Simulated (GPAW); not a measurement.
Crystal: ZrB.

```xyz
2
Lattice="3.3063 0.0000 0.0000 0.0000 3.3548 0.0000 0.0000 0.0000 2.9433" Properties=species:S:1:pos:R:3 pbc="T T T"
Zr    0.0000    1.6774    0.4210
B     1.6531    0.0000    2.2619
```

The cell was built by a generator and needn't be a form met in nature.

Base run:

- Program: GPAW 26.7.0
- Functional: AM05
- Potentials or basis: PAW data sets generated in the run's folder for this functional
- Cutoff: 800 eV
- Basis: pw
- k mesh: 7 × 7 × 8
- Occupations: fermi-dirac, width 0.05 eV
- Spin: no spin polarisation

Its results: pressure -20.3 GPa; largest force 0.227 eV/Å.

Q: After a change of settings the same cell gave: pressure -16.5 GPa; largest force 0.182 eV/Å. Which change was it?
A. functional from AM05 to LDA; potentials or basis from PAW data sets generated in the run's folder for this functional to the program's PAW data sets (release 1.2.1) made for this functional
B. functional from AM05 to PBE; potentials or basis from PAW data sets generated in the run's folder for this functional to GPAW PAW data sets (gpaw-data 1.2.1)
C. functional from AM05 to RPBE; potentials or basis from PAW data sets generated in the run's folder for this functional to the program's PAW data sets (release 1.2.1) made for this functional

A: B.

Time and hardware: 9 timed runs behind this (inputs of 2 atoms) took 73 s to 4 min of wall time each (median 77 s), on one thread of Arm Neoverse V1. Among them: LDA band structure, 75 s; PBE band structure, 77 s; RPBE band structure, 77 s; AM05 band structure, 80 s. This isn't a like-for-like benchmark. The hosts were shared, so the times are rough.
